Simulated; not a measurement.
**Computed properties of SiRu**

```
Ru Si
1.0
     0.00000    2.44293    2.44293
     2.44293    0.00000    2.44293
     2.44293    2.44293    0.00000
Ru Si
1 1
Direct
  0.00000 0.00000 0.00000
  0.50000 0.50000 0.50000
```

Atom numbers follow the list: Ru1, Si2.

The structure comes from a relaxation in the same program, started in the rocksalt type, and has space group Fm-3m. Whether it is a known phase or the ground state wasn't checked.

Levels of theory: DFT, PBE, all-electron LAPW, scalar-relativistic; DFT, PBE, PAW with the program's default frozen-core files, scalar-relativistic.

For LAPW: a Γ-centred 12×12×12 k mesh, Fermi–Dirac smearing of 0.08 eV, basis error target 1 meV/atom, no spin polarisation. PAW takes a cutoff of 420 eV at this cell. The runs share mesh, smearing and spin set-up. Values come from LAPW unless marked.

* Band gap: none: bands cross the Fermi level, a metal
* Density of states at the Fermi level (0.2 eV bin): 0.26 states/eV per cell
* Löwdin charges (with 0.11 e of the cell spilling out of the atomic basis, so their sizes and signs hang on that basis): Ru1 -0.01, Si2 0.12 e
* Bader charges (from the PAW run): Ru1 -0.52, Si2 +0.52 e
* Volume per atom: 14.58 Å³
* Pressure at this cell: 0.02 GPa

Of two timed runs behind this (inputs of 2 atoms), the shorter needed 12 s of wall time and the longer 15 s, on one thread (processor not recorded). The program was a development build.
